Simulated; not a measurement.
Level of theory: DFT PBE, scalar-relativistic, plane waves, PAW. All cells share a 420 eV cutoff and Γ-centred k meshes spaced at most about 0.3 Å⁻¹ (about 0.25 or finer for metals, 2π included). No spin polarisation.

Temperature and zero-point effects are left out.

Compare these two cells of Hf2Ge3, each relaxed at this level.

A.

```
Hf Ge
1.0
     3.71045    0.00000    0.00000
     0.00000    3.83633    0.00000
     0.00000    0.00000    6.64458
Hf Ge
2 3
Direct
  0.00000 0.50000 0.50000
  0.50000 0.50000 0.00000
  0.50000 0.00000 0.31398
  0.50000 0.00000 0.68602
  0.00000 0.00000 0.00000
```

B.

```
Hf Ge
1.0
     3.80062    0.00000    0.00000
     0.00000    3.81835    0.00000
     0.00000    0.00000   12.60500
Hf Ge
4 6
Cartesian
  1.9003 1.9092 4.1363
  0.0000 1.9092 1.1084
  0.0000 0.0000 8.4687
  1.9003 0.0000 11.4966
  1.9003 0.0000 1.6177
  0.0000 0.0000 3.4528
  1.9003 0.0000 6.3110
  0.0000 1.9092 6.2940
  0.0000 1.9092 10.9873
  1.9003 1.9092 9.1522
```

**Question.** Which would you expect to be lower, and how large is the difference?

**Answer.** B is lower, by 196 meV/atom. A has space group Pmmm (No. 47), 18.9 Å³/atom and no gap on its mesh; B has space group Pmmn (No. 59), 18.3 Å³/atom and no gap. Counting Ge atoms around Hf (those within 1.25 times the shortest such distance or 1.15 times the sum of covalent radii, 1.27 where that leaves under three; a plus sign parts nearer from farther groups; a slash parts the counts of unlike sites), A has Hf 8 and B has Hf 5+2/8+2. A holds Ge–Ge pairs (shortest 2.47 Å); in B the shortest Ge–Ge distance is 2.64 Å, near bonding range too. The denser one is the lower, and pressure would at first widen the difference. In A, Hf on its first site has 8 Ge at 2.94 Å; Hf on its second site has 4 Ge at 2.67 Å and 4 Ge at 2.83 Å; Ge on a site of symmetry mm2 is surrounded by 1 Ge at 2.47 Å, 2 Ge at 2.79 Å and 6 Hf at 2.83–2.94 Å; 1 more site not described. In B, Hf on its first site is surrounded by 8 Ge at 2.78–2.89 Å and 2 Ge at 3.16 Å; Hf on its second site is surrounded by 5 Ge at 2.73–2.74 Å and 2 Ge at 3.02 Å; around Ge on its first site lie 2 Ge at 2.64 Å, 5 Hf at 2.73–2.74 Å and 2 Hf at 3.16 Å; 2 more sites not described. Both come from invented guesses.

These runs have no spin–orbit coupling, which can matter for Hf. Cells relaxed within their symmetry can be saddle points.
